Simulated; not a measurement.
Runs of the program on VAs. It takes space group Pm-3m (No. 221, cubic). Conventional cell: a = 3.068 Å, b = 3.068 Å, c = 3.068 Å, α = 90.00°, β = 90.00°, γ = 90.00°. V (site symmetry m-3m) is surrounded by 8 As at 2.66 Å. As (site symmetry m-3m) has 8 V at 2.66 Å as nearest neighbours. The cell was built by a generator and needn't be a form met in nature.

```tsv
task	level	cell	cutoff (eV)	points for each segment of the path	gap on the mesh (eV)	pressure (GPa)	moment (μB)
single point	r2SCAN50	as given	500	-	none	(a)	0.48
single point	r2SCANh	as given	500	-	none	-4.0	0.48
band structure	HSEsol	as given	420	4	none	-10.5	0.00
relaxation of cell and atoms	HSEsol	relaxed	420	-	none	0.0	0.00
```

Alike in all rows: potentials or basis built-in PAW; spin collinear, ferromagnetic start; k mesh 5 × 5 × 5; smearing fermi-dirac 0.05 eV; the mesh is coarse, so values aren't converged.

**Question.** Fill in the values left out.

**Answer.** (a) -12.2.

Caveats: all runs use coarse meshes; the magnetic or orbital state may not be the lowest; the PAW data sets come from PBE, with cores solved anew for the run's functional, which leaves a small shift of forces and pressure; the thresholds are loose for stress (some runs); the starting moments weren't kept (some runs); the plane-wave basis is chosen anew once the cell has moved, so the energies of steps on either side of that aren't comparable (some runs).

A k mesh can miss the band edges, and the runs leave out spin-orbit coupling on As.

A gap of «none» marks a metal or a gap under the smearing width.

Wall-clock times with 2 atoms in the input: r2SCANh single point, 24 s; r2SCAN50 single point, 37 s; HSEsol band structure, 52 s; HSEsol cell relaxation, 85 s. They ran on one NVIDIA H100 GPU, with 2 threads of AMD EPYC 7R13 (Zen 3). The times give a sense of scale, and aren't a controlled comparison. The hosts were shared, and the program was a development build.
